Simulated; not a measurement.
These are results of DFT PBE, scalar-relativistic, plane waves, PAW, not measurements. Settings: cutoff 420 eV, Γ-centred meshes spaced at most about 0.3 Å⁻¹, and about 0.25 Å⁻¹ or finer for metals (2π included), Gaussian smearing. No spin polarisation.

These are static total energies at zero pressure.

Two forms of InGe₃O₃ were relaxed alike.

A.

```yaml
crystal:
  lattice:
    - [3.88972, 2.24573, 2.17330]
    - [-3.88972, 2.24573, 2.17330]
    - [0.00000, -4.49147, 2.17330]
  atoms:
    - { symbol: In, position: [0.44936, 0.44936, 0.44936] }
    - { symbol: Ge, position: [0.21103, 0.83888, 0.83888] }
    - { symbol: Ge, position: [0.83888, 0.83888, 0.21103] }
    - { symbol: Ge, position: [0.83888, 0.21103, 0.83888] }
    - { symbol: O, position: [0.11367, 0.52351, 0.11367] }
    - { symbol: O, position: [0.52351, 0.11367, 0.11367] }
    - { symbol: O, position: [0.11367, 0.11367, 0.52351] }
```

B.

```yaml
crystal:
  lattice:
    - [5.52719, 0.00000, 0.00000]
    - [-2.76360, 4.78669, 0.00000]
    - [0.00000, 0.00000, 9.37526]
  atoms:
    - { symbol: In, position: [0.66667, 0.33333, 0.00000] }
    - { symbol: In, position: [0.33333, 0.66667, 0.00000] }
    - { symbol: Ge, position: [0.00000, 0.65441, 0.32561] }
    - { symbol: Ge, position: [0.34559, 0.34559, 0.32561] }
    - { symbol: Ge, position: [0.65441, 0.00000, 0.32561] }
    - { symbol: Ge, position: [0.65441, 0.65441, 0.67439] }
    - { symbol: Ge, position: [0.00000, 0.34559, 0.67439] }
    - { symbol: Ge, position: [0.34559, 0.00000, 0.67439] }
    - { symbol: O, position: [0.36082, 0.36082, 0.13306] }
    - { symbol: O, position: [0.00000, 0.36082, 0.86694] }
    - { symbol: O, position: [0.63918, 0.00000, 0.13306] }
    - { symbol: O, position: [0.00000, 0.63918, 0.13306] }
    - { symbol: O, position: [0.36082, 0.00000, 0.86694] }
    - { symbol: O, position: [0.63918, 0.63918, 0.86694] }
```

Problem. Which form is favoured at zero pressure, and by what margin per atom?

Solution. B is lower, by 50 meV/atom. A has space group R3m (No. 160), 16.3 Å³/atom and no gap on its mesh; B has space group P-31m (No. 162), 17.7 Å³/atom and no gap. Counting O atoms around Ge and In (those within 1.25 times the shortest such distance or 1.15 times the sum of covalent radii, 1.27 where that leaves under three; a plus sign parts nearer from farther groups), A has In 3, Ge 1+2 and B has In 6, Ge 1. In A, In has 3 O at 2.25 Å; Ge is surrounded by 1 O at 1.88 Å and 2 O at 2.34 Å; O has 1 Ge at 1.88 Å, 1 In at 2.25 Å and 2 Ge at 2.34 Å. In B, around In lie 6 O at 2.17 Å; Ge is surrounded by 1 O at 1.81 Å; O is surrounded by 1 Ge at 1.81 Å and 2 In at 2.17 Å. Both come from invented guesses. The lowest form computed isn't among them: it has space group Cm (No. 8), 18.7 Å³/atom and lies 61 meV/atom below the best shown.

No dispersion correction is applied, so the spacing and binding between layers, chains or molecules are poorly described (P-31m), and this can change margins and order among such cells. In R3m an odd number of electrons in the primitive cell allows no gap without spin; a larger cell or a magnetic state could open one. Cells relaxed within their symmetry can be saddle points. Some candidate types were left out of the draw beforehand, so a known form may be missing.
